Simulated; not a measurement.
Property card for GaTe2O

Level of theory: DFT PBE, scalar-relativistic, plane waves, PAW.

Settings: cutoff 420 eV, Γ-centred mesh 12×12×8 on the computed 4-atom cell, Gaussian smearing of 0.10 eV; no spin polarisation.

The structure is relaxed at this level of theory with its symmetry kept, and needn't be the ground state of this composition.

```
Ga Te O
1.0
     3.63212    0.00000    0.00000
    -1.81606    3.14551    0.00000
     0.00000    0.00000    7.15639
Ga Te O
1 2 1
Direct
  0.00000 0.00000 0.50000
  0.33333 0.66667 0.22995
  0.66667 0.33333 0.77005
  0.00000 0.00000 0.00000
```

Problem. Formation energy from the elements' standard states (uncorrected)?

Solution. +0.157 eV/atom.

Problem. Kohn–Sham band gap?

Solution. none (metal).

Problem. Density of states at the Fermi level?

Solution. 2.0 states/eV per cell.

Problem. Orbital (Löwdin) character within 0.5 eV of the Fermi level?

Solution. Te 5p 53 %, O 2p 29 %, Ga 4p 11 %.

Problem. Bader charge by site (e)?

Solution. Ga (1 in the cell) 0.34, Te (2 in the cell) 0.27, O (1 in the cell) -0.89.

Spin-orbit coupling is left out, which matters for the bands of heavy elements.

Another cell of GaTe2O relaxed alike, in P4mm, lies 0.65 eV/atom lower, so this cell isn't the stable form at this level.

The cell was found from a structure generator's guess, not taken from experiment. Löwdin shares on free-atom orbitals overweight diffuse shells.

Wall-clock times with 4 atoms in the input, where recorded: PBE single point, 64 s; PBE cell relaxation (2 runs), 33 s to 5.7 min each. They ran on one thread of Arm Neoverse V2. Launch command: `dft run input.yaml --threads 1 --pin off --max-ram 2560MiB --backend cpu --events-out ev --progress --plain --runs-dir out`. The times give a sense of scale, and aren't a controlled comparison. The hosts were shared, and the program was a development build.
